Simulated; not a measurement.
Two states of VClO

```
V Cl O
1.0
     3.77188   -0.05552    0.01185
    -0.04847    3.30094   -0.02381
     0.02479   -0.05708    8.01228
V Cl O
2 2 2
Cartesian
  0.0784 1.5740 1.0014
  1.8127 3.1578 7.1483
  3.7034 0.0830 2.6335
  1.7725 1.6214 5.5108
  3.7536 -0.0816 7.5198
  1.9630 1.5364 0.4386
```

Method: r2SCAN, with U_eff = 5.83 eV on V d (all-electron-ortho-atomic projectors); PAW, plane waves to 500 eV, 5×6×3 (shifted by 0.5, 0, 0.5 steps) mesh, fermi-dirac occupations (width 0.1362 eV), atoms fixed.

State A: V1 up, V2 down (collinear spin). State B: V1 up, V2 up (collinear spin).

Q: Which state is lower, and how do they differ?

A: They are level within 1 meV an atom.

| state | free energy (meV/atom) | largest moment in a small sphere (μB) | net moment (μB/cell) | gap on mesh (eV) | pressure (GPa) | largest force (eV/Å) |
| --- | --- | --- | --- | --- | --- | --- |
| A | 0.9 | 1.57 | 0.00 | 2.62 | 8.0 | 3.11 |
| B | 0.0 | 1.58 | 4.00 | 2.49 | 8.0 | 3.09 |

Origin: a strained cell with displaced atoms, so it need not be a known compound. Caveats: an odd or shifted mesh can miss the band edges, so this level's true gap may be smaller; atoms or cell far from equilibrium.

Cost: of two timed runs behind this (inputs of 6 atoms), the shorter needed 2.3 min of wall time and the longer 2.5 min, on one thread (processor not recorded). The program was a development build.
